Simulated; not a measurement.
# What a trial cell of Si relaxes into

Level of theory: DFT PBE, scalar-relativistic, plane waves, PAW. Cutoff 420 eV, Gaussian smearing, Γ-centred meshes. Cell and atoms relax first on a coarse mesh and then on a finer one. In between, the cell is made exact in the group found at 0.06 Å. In metals the finer mesh still leaves noise of several meV/atom or more. The steps can't lower the symmetry of their start. No spin polarisation.

The cell of Si is invented: 4-connected net of one element (P6_222, No. 180). Lengths were set from tabulated atomic sizes, so they are only a guess.

```xyz
3
Lattice="3.5532 0.0000 0.0000 -1.7766 3.0772 0.0000 0.0000 0.0000 3.9936" Properties=species:S:1:pos:R:3 pbc="T T T"
Si   -0.8883    1.5386    2.6624
Si    0.8883    1.5386    1.3312
Si    1.7766    0.0000    0.0000
```

Energies count from the standard state of Si at the same level.

Q: What does it relax into?

A: The symmetry stays P6_222 (No. 180). The volume per atom grows by 24.6 %, from 14.6 to 18.1 Å³. The shortest distance goes from 2.22 Å (Si–Si) to 2.39 Å (Si–Si). The energy falls by about 0.33 eV/atom (the start's value is from the coarse mesh). Conventional cell: a = 3.906 Å, c = 4.117 Å. Si has 4 Si at 2.39 Å.

```
Si
1.0
     3.90578    0.00000    0.00000
    -1.95289    3.38251    0.00000
     0.00000    0.00000    4.11660
Si
3
Cartesian
  -0.9764 1.6913 2.7444
  0.9764 1.6913 1.3722
  1.9529 0.0000 0.0000
```

Q: How does it come out in energy, and is it a metal?

A:

- Energy over the standard state: +0.20 eV/atom
- Gap on the 15×15×12 mesh of the 3-atom cell: 0 eV (the bands overlap slightly)

So it is a metastable form at best.

The last run used Gaussian smearing of 0.10 eV. The zero gap may come from the functional, which often closes small gaps. A structure relaxed within its symmetry needn't be a true minimum. In all, the 3 runs took 69 s on 1 thread of Arm Neoverse V1, on a shared host.
